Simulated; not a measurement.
**armchair graphene nanoribbon (N = 6, H edges): bands under strain**

Wanted: the relaxed geometry and the bands of the armchair graphene nanoribbon (N = 6, H edges).

Main program and level: unnamed code; DFT PBE, plane waves, PAW; relaxation of a wire's period, in the first sound run; inputs show where later runs differ.

## 1. The starting structure

The cell holds 16 atoms: 12 C and 4 H. Cell: a = 15.002 Å, b = 7.000 Å, c = 4.260 Å, α = 90.0°, β = 90.0°, γ = 90.0°. Vacuum lies along a and b. The structure's axis is c.

## 2. Relaxation of atoms and period

Band widths follow the bond lengths, so the wire is relaxed first. The atoms and the third cell vector are free; the box across stays fixed as vacuum. A Fermi-Dirac smearing is set since the result may be a metal. The pressure printed is a third of the stress's trace over the whole box, vacuum included; only the stress along the axis is relaxed.

File input.yaml:

```yaml
crystal:
  lattice:
    - [15.002, 0.0, 0.0]
    - [0.0, 7.0, 0.0]
    - [0.0, 0.0, 4.26]
  atoms:
    - { symbol: C, position: [0.295070469, 0.5, 0.0] }
    - { symbol: C, position: [0.459016086, 0.5, 0.0] }
    - { symbol: C, position: [0.622961703, 0.5, 0.0] }
    - { symbol: C, position: [0.295070469, 0.5, 0.333333333] }
    - { symbol: C, position: [0.459016086, 0.5, 0.333333333] }
    - { symbol: C, position: [0.622961703, 0.5, 0.333333333] }
    - { symbol: H, position: [0.766702755, 0.5, 0.374413146] }
    - { symbol: H, position: [0.233302226, 0.5, 0.458920188] }
    - { symbol: C, position: [0.377043278, 0.5, 0.5] }
    - { symbol: C, position: [0.540988895, 0.5, 0.5] }
    - { symbol: C, position: [0.704934512, 0.5, 0.5] }
    - { symbol: C, position: [0.377043278, 0.5, 0.833333333] }
    - { symbol: C, position: [0.540988895, 0.5, 0.833333333] }
    - { symbol: C, position: [0.704934512, 0.5, 0.833333333] }
    - { symbol: H, position: [0.233302226, 0.5, 0.874413146] }
    - { symbol: H, position: [0.766702755, 0.5, 0.958920188] }
kpoints:
  mp_grid: { grid: [1, 1, 19] }
scf:
  occupations: { method: fermi_dirac, width: 0.05 }
hamiltonian:
  xc: pbe
relax:
  cell: { fix: [a, b, alpha, beta, gamma] }
  max_steps: 45
  f_tol: 0.03
```

The run is started by

```
> dft run input.yaml --threads 4 --pin off --max-ram 16384MiB --backend cpu --events-out ev --progress --plain --runs-dir out
```

Numbers of over 12 decimals in the logs are rounded to 6 here.

What it wrote:

```text
Engine: dft, aarch64-unknown-linux-gnu
Pseudopotentials: kind: paw
Pseudopotential: C, paw, valence charge 4, recommended cutoff 420 eV (normal), C.paw
Pseudopotential: H, paw, valence charge 1, recommended cutoff 420 eV (normal), H.paw
Functional definition: PBE
  parameter kappa = 0.804
  parameter beta = 0.066725
  exchange = pbe_x(kappa = kappa, mu = beta*pi^2/3)
  correlation = pbe_c(beta = beta)
Crystal: 16 atoms, lattice volume = 447.360 Å³
Basis set: ecut = 420 eV, 8735 PW (Γ), exchange–correlation on 216×96×60 points (8 copies of the dense FFT grid, shifted against one another)
Bands: 42, of which v1, the nominal top of the filled ones, is band 26 counted from 1 (25 counted from 0)
Symmetry: 8 space group operations
Space group: Pmma (ITA 51), of the structure as read, at distance tolerance 7.6e-5 Å
k-points: 10 of 19
Non-local potential: C, projectors of the file, l = 0: 2, l = 1: 2, l = 2: 1
Non-local potential: H, projectors of the file, l = 0: 2, l = 1: 1
PAW form: soft (Blöchl's): semilocal exchange-correlation on the pseudo side does not see the compensation charge
PAW one-centre angular grid: C, 110 points (default); XC on 64 Gauss nodes
PAW one-centre angular grid: H, 110 points (default); XC on 64 Gauss nodes
Initial density: superposition of atomic densities (neutral atoms: chi_scale 0, normalization atom), corrected by the library's trained network
Initial wavefunctions: pseudopotential atomic-orbital guess
Functional: x = pbe(κ = 0.804, μ = 0.219515), c = pbe(β = 0.066725)
SCF iter   1: F=—  HF=-3074.349757 eV  |F-HF|=—  |Δ(HF+E_count)|=         —  Δρ=2.51e-3  dr2=1.08e-1  ethr=1.77e-3  ⟨swp⟩=9.4  Hψ=2466  notcnv=0  defer=61
preconditioner: auto → Resta (q_TF=auto, 1.906 Å⁻¹)  ε∞=1.8  [insulator: Δε(μ)=0.949 eV  Ē_g=13.966 eV  σ=0.050 eV  W_gap=1.00  n_scr=54 (ndim 8)  ℏωp=12.7 eV  f_vac=0.642  D(μ)=0.00/eV (n_scr^D=0)  ε∞_Penn≈1.8  vacuum switching on, ρ_ref=1.4e-2 e/Å³]
SCF iter   2: F=—  HF=-3074.329634 eV  |F-HF|=—  |Δ(HF+E_count)|=   2.01e-2  Δρ=2.06e-3  dr2=3.04e-2  ethr=2.08e-4  ⟨swp⟩=2.6  Hψ=709  notcnv=0  defer=92
SCF iter   3: F=—  HF=-3074.324550 eV  |F-HF|=—  |Δ(HF+E_count)|=   5.08e-3  Δρ=8.66e-4  dr2=3.66e-3  ethr=5.84e-5  ⟨swp⟩=2.0  Hψ=544  notcnv=0  defer=92
SCF iter   4: F=—  HF=-3074.325125 eV  |F-HF|=—  |Δ(HF+E_count)|=   5.75e-4  Δρ=2.51e-4  dr2=2.75e-4  ethr=7.04e-6  ⟨swp⟩=2.4  Hψ=614  notcnv=0  defer=92
SCF iter   5: F=—  HF=-3074.325421 eV  |F-HF|=—  |Δ(HF+E_count)|=   2.96e-4  Δρ=6.89e-5  dr2=2.03e-5  ethr=5.29e-7  ⟨swp⟩=2.2  Hψ=611  notcnv=0  defer=92
SCF iter   6: F=—  HF=-3074.325571 eV  |F-HF|=—  |Δ(HF+E_count)|=   1.50e-4  Δρ=2.25e-5  dr2=1.78e-6  ethr=3.90e-8  ⟨swp⟩=2.0  Hψ=693  notcnv=0  defer=92
SCF iter   7: F=-3074.325572 eV  HF=-3074.325571 eV  |F-HF|=9.00e-8  |Δ(HF+E_count)|=   2.86e-7  Δρ=4.54e-6  dr2=4.86e-8  ethr=1.92e-10  ⟨swp⟩=3.5  Hψ=1572  notcnv=0
SCF 1 converged in 7 iterations: F = -3074.325572 eV  dr2 = 4.86e-8
  greatest PAW one-centre occupation: 0.674 electrons in one spin orbital (limit 2), on the C atom at site 9 (counted from 0), in its partial waves of l = 0
relax step   1: F+E_penalty+E_count = -3074.32557155 eV  Δ(F+E_penalty+E_count) = +0.000e0 eV  max|allowed force component| = 2.219e0 eV/Å  Δτ_max = 0.0000 Å  P = +0.413 GPa  Ω = 447.360 Å³  fix = [a, b, alpha, beta, gamma]  reactions: a -0.037, b +0.099 GPa  (7 SCF iters, dr2 threshold 1.00e-7 eV, accepted)
Crystal: 16 atoms, lattice volume = 451.996 Å³
Basis set: ecut = 420 eV, 8807 PW (Γ), exchange–correlation on 216×96×60 points (8 copies of the dense FFT grid, shifted against one another)
Initial density: handed on by an earlier stage of this run
Initial wavefunctions: those handed on with the density
iter 1 solved again at ethr=1.72e-4 eV; its pass at ethr=3.10e-3 eV (dr2=8.96e-2 eV) is discarded
SCF iter   1: F=—  HF=-3074.557407 eV  |F-HF|=—  |Δ(HF+E_count)|=         —  Δρ=5.33e-3  dr2=9.40e-2  ethr=1.72e-4  ⟨swp⟩=4.4  Hψ=1881  notcnv=0
preconditioner: auto → Resta (q_TF=auto, 1.903 Å⁻¹)  ε∞=1.8  [insulator: Δε(μ)=1.049 eV  Ē_g=13.717 eV  σ=0.050 eV  W_gap=1.00  n_scr=54 (ndim 8)  ℏωp=12.6 eV  f_vac=0.649  D(μ)=0.00/eV (n_scr^D=0)  ε∞_Penn≈1.8  vacuum switching on, ρ_ref=1.4e-2 e/Å³]
SCF iter   2: F=—  HF=-3074.536425 eV  |F-HF|=—  |Δ(HF+E_count)|=   2.10e-2  Δρ=2.25e-3  dr2=1.46e-2  ethr=1.72e-4  ⟨swp⟩=2.2  Hψ=782  notcnv=0
SCF iter   3: F=—  HF=-3074.535132 eV  |F-HF|=—  |Δ(HF+E_count)|=   1.29e-3  Δρ=1.01e-3  dr2=3.40e-3  ethr=2.80e-5  ⟨swp⟩=2.5  Hψ=694  notcnv=0
SCF iter   4: F=—  HF=-3074.534935 eV  |F-HF|=—  |Δ(HF+E_count)|=   1.97e-4  Δρ=3.07e-4  dr2=3.10e-4  ethr=6.54e-6  ⟨swp⟩=2.3  Hψ=599  notcnv=0
SCF iter   5: F=—  HF=-3074.535112 eV  |F-HF|=—  |Δ(HF+E_count)|=   1.77e-4  Δρ=7.97e-5  dr2=2.57e-5  ethr=5.96e-7  ⟨swp⟩=2.2  Hψ=643  notcnv=0
SCF iter   6: F=-3074.535115 eV  HF=-3074.535114 eV  |F-HF|=4.80e-7  |Δ(HF+E_count)|=   2.57e-6  Δρ=1.97e-5  dr2=1.37e-6  ethr=3.08e-9  ⟨swp⟩=3.8  Hψ=1655  notcnv=0
SCF 2 converged in 6 iterations: F = -3074.535115 eV  dr2 = 1.37e-6
  greatest PAW one-centre occupation: 0.675 electrons in one spin orbital (limit 2), on the C atom at site 13 (counted from 0), in its partial waves of l = 0
relax step   2: F+E_penalty+E_count = -3074.53511496 eV  Δ(F+E_penalty+E_count) = -2.095e-1 eV  max|allowed force component| = 5.990e-1 eV/Å  Δτ_max = 0.0490 Å  P = +0.109 GPa  Ω = 451.996 Å³  energy of the carried Pulay correction = -4.346e-3 eV  fix = [a, b, alpha, beta, gamma]  reactions: a +0.184, b +0.087 GPa  (6 SCF iters, dr2 threshold 1.60e-6 eV, accepted)
Crystal: 16 atoms, lattice volume = 452.640 Å³
Basis set: ecut = 420 eV, 8831 PW (Γ), exchange–correlation on 216×96×60 points (8 copies of the dense FFT grid, shifted against one another)
iter 1 solved again at ethr=1.89e-5 eV; its pass at ethr=3.10e-3 eV (dr2=9.84e-3 eV) is discarded
SCF iter   1: F=—  HF=-3074.555136 eV  |F-HF|=—  |Δ(HF+E_count)|=         —  Δρ=1.72e-3  dr2=1.04e-2  ethr=1.89e-5  ⟨swp⟩=2.3  Hψ=1637  notcnv=0
preconditioner: auto → Resta (q_TF=auto, 1.902 Å⁻¹)  ε∞=1.8  [insulator: Δε(μ)=1.088 eV  Ē_g=13.722 eV  σ=0.050 eV  W_gap=1.00  n_scr=54 (ndim 8)  ℏωp=12.6 eV  f_vac=0.647  D(μ)=0.00/eV (n_scr^D=0)  ε∞_Penn≈1.8  vacuum switching on, ρ_ref=1.4e-2 e/Å³]
SCF iter   2: F=—  HF=-3074.552535 eV  |F-HF|=—  |Δ(HF+E_count)|=   2.60e-3  Δρ=7.12e-4  dr2=1.68e-3  ethr=1.89e-5  ⟨swp⟩=2.0  Hψ=608  notcnv=0
SCF iter   3: F=—  HF=-3074.552318 eV  |F-HF|=—  |Δ(HF+E_count)|=   2.17e-4  Δρ=3.33e-4  dr2=4.23e-4  ethr=3.24e-6  ⟨swp⟩=2.3  Hψ=647  notcnv=0
SCF iter   4: F=—  HF=-3074.552426 eV  |F-HF|=—  |Δ(HF+E_count)|=   1.07e-4  Δρ=8.53e-5  dr2=2.10e-5  ethr=8.13e-7  ⟨swp⟩=2.2  Hψ=615  notcnv=0
SCF iter   5: F=—  HF=-3074.552428 eV  |F-HF|=—  |Δ(HF+E_count)|=   2.45e-6  Δρ=2.15e-5  dr2=2.01e-6  ethr=4.05e-8  ⟨swp⟩=2.3  Hψ=662  notcnv=0
SCF iter   6: F=-3074.552428 eV  HF=-3074.552428 eV  |F-HF|=1.23e-8  |Δ(HF+E_count)|=   1.06e-7  Δρ=6.40e-6  dr2=1.44e-7  ethr=3.08e-9  ⟨swp⟩=5.0  Hψ=1319  notcnv=0
SCF 3 converged in 6 iterations: F = -3074.552428 eV  dr2 = 1.44e-7
  greatest PAW one-centre occupation: 0.677 electrons in one spin orbital (limit 2), on the C atom at site 13 (counted from 0), in its partial waves of l = 0
relax step   3: F+E_penalty+E_count = -3074.55242811 eV  Δ(F+E_penalty+E_count) = -1.731e-2 eV  max|allowed force component| = 8.159e-2 eV/Å  Δτ_max = 0.0129 Å  P = +0.067 GPa  Ω = 452.640 Å³  energy of the carried Pulay correction = -4.946e-3 eV  fix = [a, b, alpha, beta, gamma]  reactions: a -0.035, b +0.085 GPa  (6 SCF iters, dr2 threshold 1.60e-6 eV, accepted)
[...]
relax step   4: F+E_penalty+E_count = -3074.55266514 eV  Δ(F+E_penalty+E_count) = -2.370e-4 eV  max|allowed force component| = 3.280e-2 eV/Å  Δτ_max = 0.0013 Å  P = +0.026 GPa  Ω = 452.821 Å³  energy of the carried Pulay correction = -5.115e-3 eV  fix = [a, b, alpha, beta, gamma]  reactions: a -0.013, b +0.085 GPa  (4 SCF iters, dr2 threshold 4.16e-7 eV, accepted)
[...]
relax step   5: F+E_penalty+E_count = -3074.55271759 eV  Δ(F+E_penalty+E_count) = -5.245e-5 eV  max|allowed force component| = 3.408e-3 eV/Å  Δτ_max = 0.0006 Å  P = +0.032 GPa  Ω = 452.801 Å³  energy of the carried Pulay correction = -5.096e-3 eV  fix = [a, b, alpha, beta, gamma]  reactions: a +0.007, b +0.085 GPa  (4 SCF iters, dr2 threshold 6.73e-8 eV, accepted)
Initial wavefunctions: pseudopotential atomic-orbital guess (no wavefunctions were taken with the density)
iter 1 solved again at ethr=4.56e-7 eV; its pass at ethr=3.10e-3 eV (dr2=2.37e-4 eV) is discarded
SCF iter   1: F=—  HF=-3074.556678 eV  |F-HF|=—  |Δ(HF+E_count)|=         —  Δρ=6.59e-5  dr2=1.48e-6  ethr=4.56e-7  ⟨swp⟩=9.2  Hψ=4327  notcnv=0  defer=4
preconditioner: auto → Resta (q_TF=auto, 1.902 Å⁻¹)  ε∞=1.8  [insulator: Δε(μ)=1.113 eV  Ē_g=13.728 eV  σ=0.050 eV  W_gap=1.00  n_scr=54 (ndim 8)  ℏωp=12.6 eV  f_vac=0.648  D(μ)=0.00/eV (n_scr^D=0)  ε∞_Penn≈1.8  vacuum switching on, ρ_ref=1.4e-2 e/Å³]
SCF iter   2: F=—  HF=-3074.557607 eV  |F-HF|=—  |Δ(HF+E_count)|=   9.30e-4  Δρ=3.34e-5  dr2=3.67e-7  ethr=2.85e-9  ⟨swp⟩=2.9  Hψ=795  notcnv=0  defer=6
SCF iter   3: F=—  HF=-3074.557982 eV  |F-HF|=—  |Δ(HF+E_count)|=   3.75e-4  Δρ=3.62e-6  dr2=4.93e-8  ethr=7.06e-10  ⟨swp⟩=2.0  Hψ=721  notcnv=0  defer=8
SCF iter   4: F=—  HF=-3074.557989 eV  |F-HF|=—  |Δ(HF+E_count)|=   7.28e-6  Δρ=1.17e-6  dr2=8.00e-9  ethr=9.48e-11  ⟨swp⟩=2.1  Hψ=556  notcnv=0  defer=8
SCF iter   5: F=—  HF=-3074.557989 eV  |F-HF|=—  |Δ(HF+E_count)|=   5.21e-8  Δρ=5.03e-7  dr2=8.24e-10  ethr=1.54e-11  ⟨swp⟩=2.0  Hψ=534  notcnv=0  defer=8
SCF iter   6: F=-3074.557989 eV  HF=-3074.557989 eV  |F-HF|=2.27e-12  |Δ(HF+E_count)|=   5.22e-9  Δρ=1.40e-7  dr2=1.05e-10  ethr=1.00e-12  ⟨swp⟩=5.0  Hψ=1438  notcnv=0
SCF 6 converged in 6 iterations: F = -3074.557989 eV  dr2 = 1.05e-10
relax step   6: F+E_penalty+E_count = -3074.55798923 eV  Δ(F+E_penalty+E_count) = -5.272e-3 eV  max|allowed force component| = 2.809e-3 eV/Å  Δτ_max = 0.0000 Å  P = +0.046 GPa  Ω = 452.801 Å³  fix = [a, b, alpha, beta, gamma]  reactions: a +0.008, b +0.109 GPa  stress off target by 2.31e-2 GPa on what of the cell is left free  SCF on the basis re-selected at this cell (its energy is not comparable with the rows above)  (6 SCF iters)
basis re-selected at this cell: Δ(F+E_penalty+E_count) = -5.272e-3 eV, ΔP = +0.014 GPa vs the last step (what re-selecting the basis moved, of the pressure what is left beyond the Pulay correction that the steps carried, after the strain that the cell walked since its last selection, with what the two solves' SCF thresholds leave and, on support functions, any second-order correction that the steps lacked; it is no m [...]
SCF converged after 6 iterations
Free energy (F): -3074.557989 eV
Harris-Foulkes:  -3074.557989 eV  (|F-HF|=2.27e-12)
Internal energy: -3074.557987 eV  (E = F + TS)
E sigma→0 (E₀):  -3074.557988 eV
Entropy (-TS):   -0.000002 eV (-0.000 meV/atom)
Fermi energy:    -1.155892 eV
--- Per-component energies (eV) ---
  E_band       = -517.247355
  E_kinetic    = 1142.178714
  E_local      = -9699.733780  (includes V_loc(G=0)·N_el)
  E_nonlocal   = 334.701127
  E_hartree    = 4273.533815
  E_xc         = -610.394529
  E_vxc        = -757.150995  (∫ρ·V_xc dr)
  E_paw        = -1194.290678  (= ΣΔE_a)
  E_vpaw       = -84.304763  (= ΣTr[D̂ρ^β])
  E_aug_tail   = -0.005428  (compensation charges beyond the density's cutoff)
  E_ewald      = 2679.452772
  E_smearing   = -0.000002  (= −TS)
  E_closure    = -0.000000  (closes the sum)
  Σ components = -3074.557989   (vs F -3074.557989, Δ=0.00e0)
--- Forces (eV/Å), atoms counted from 1 ---
  atom   1  C      0.00135898    -0.00000000    -0.00280880
  atom   2  C     -0.00086055    -0.00000000    -0.00098446
  atom   3  C     -0.00083895     0.00000000     0.00229660
  atom   4  C      0.00135898     0.00000000     0.00280880
  atom   5  C     -0.00086055     0.00000000     0.00098446
  atom   6  C     -0.00083895     0.00000000    -0.00229660
  atom   7  H      0.00236899     0.00000000    -0.00061109
  atom   8  H     -0.00236899     0.00000000     0.00061109
  atom   9  C      0.00083895     0.00000000     0.00229660
  atom  10  C      0.00086055    -0.00000000    -0.00098446
  atom  11  C     -0.00135898    -0.00000000    -0.00280880
  atom  12  C      0.00083895     0.00000000    -0.00229660
  atom  13  C      0.00086055     0.00000000     0.00098446
  atom  14  C     -0.00135898     0.00000000     0.00280880
  atom  15  H     -0.00236899    -0.00000000    -0.00061109
  atom  16  H      0.00236899    -0.00000000     0.00061109
  max |Σ_I F_I| component: 8.67e-19 eV/Å
--- Stress (GPa, compression-positive) ---
        0.007515       0.000000       0.000000
        0.000000       0.108640      -0.000000
        0.000000      -0.000000       0.023086
  P = ⅓ Tr σ = 0.0464 GPa (0.464 kbar)
--- Relaxed structure (5 steps of the walk, 5 accepted, 1 SCFs on fresh bases) ---
  F+E_penalty+E_count = -3074.55798923 eV   max|allowed force component| = 2.809e-3 eV/Å   (the final SCF, on the basis selected at the relaxed cell)
  cell:  # Å, volume = 452.8013 Å³
    - [15.002, 0.0, 0.0]
    - [0.0, 7.0, 0.0]
    - [0.0, 0.0, 4.311818]
  atoms:
    - { symbol: C, position: [0.296865, 0.5, 0.00707722] }
    - { symbol: C, position: [0.458617, 0.5, 0.000435014] }
    - { symbol: C, position: [0.623195, 0.5, -0.0016887] }
    - { symbol: C, position: [0.296865, 0.5, 0.326256] }
    - { symbol: C, position: [0.458617, 0.5, 0.332898] }
    - { symbol: C, position: [0.623195, 0.5, 0.335022] }
    - { symbol: H, position: [0.767086, 0.5, 0.388178] }
    - { symbol: H, position: [0.232914, 0.5, 0.445155] }
    - { symbol: C, position: [0.376805, 0.5, 0.498311] }
    - { symbol: C, position: [0.541383, 0.5, 0.500435] }
    - { symbol: C, position: [0.703135, 0.5, 0.507077] }
    - { symbol: C, position: [0.376805, 0.5, 0.835022] }
    - { symbol: C, position: [0.541383, 0.5, 0.832898] }
    - { symbol: C, position: [0.703135, 0.5, 0.826256] }
    - { symbol: H, position: [0.232914, 0.5, 0.888178] }
    - { symbol: H, position: [0.767086, 0.5, 0.945155] }
```

Run time: 16 s. Hardware: 4 threads of Arm Neoverse V2, shared host; peak memory 0.88 GiB; 56 s of CPU time.

Step by step:

| step | energy less that of the first step (eV) | largest force component (eV/Å) | pressure (GPa) | volume (Å³) |
| --- | --- | --- | --- | --- |
| 1 | 0.0000 | 2.2187 | 0.41 | 447.36 |
| 2 | -0.2095 | 0.5990 | 0.11 | 452.00 |
| 3 | -0.2269 | 0.0816 | 0.07 | 452.64 |
| 4 | -0.2271 | 0.0328 | 0.03 | 452.82 |
| 5 | -0.2271 | 0.0034 | 0.03 | 452.80 |
| 6* | -0.2324 | 0.0028 | 0.05 | 452.80 |

Relaxation steps marked * repeat the geometry before them on a plane-wave basis chosen anew for their cell, so energy and pressure can jump there.

Forces are held to the 8 operations that the run works with; a distortion that breaks them can't arise in this run.

| cell as run | before | after | change |
| --- | --- | --- | --- |
| c (Å) | 4.260 | 4.312 | +1.2 % |

The atoms that moved most (Å, along periodic axes as changes of fractional coordinates times the final cell, across vacuum about the mean position):

| atom | dx | dy | dz | length |
| --- | --- | --- | --- | --- |
| H8 | -0.006 | 0.000 | -0.059 | 0.060 |
| H16 | 0.006 | 0.000 | -0.059 | 0.060 |
| H7 | 0.006 | 0.000 | 0.059 | 0.060 |
| H15 | -0.006 | 0.000 | 0.059 | 0.060 |
| C11 | -0.027 | 0.000 | 0.031 | 0.041 |
| C1 | 0.027 | 0.000 | 0.031 | 0.041 |
| C4 | 0.027 | 0.000 | -0.031 | 0.041 |
| C14 | -0.027 | 0.000 | -0.031 | 0.041 |

This step gave:

| Quantity | Value |
| --- | --- |
| cell length along the wire | 4.312 Å |

The cell's length comes to 4.312 Å with spin left out.

(Continued in part 2 of 3.)

[Logs are printed without paths, hosts, clocks, repeated set-up lines and the standing remarks that a program may print on its own settings, such as how far it seeks lower states.]

[Hosts, paths, dates, database ids (printed as entryN), source tags and the programs' standing remarks are cut or masked in the printed files.]
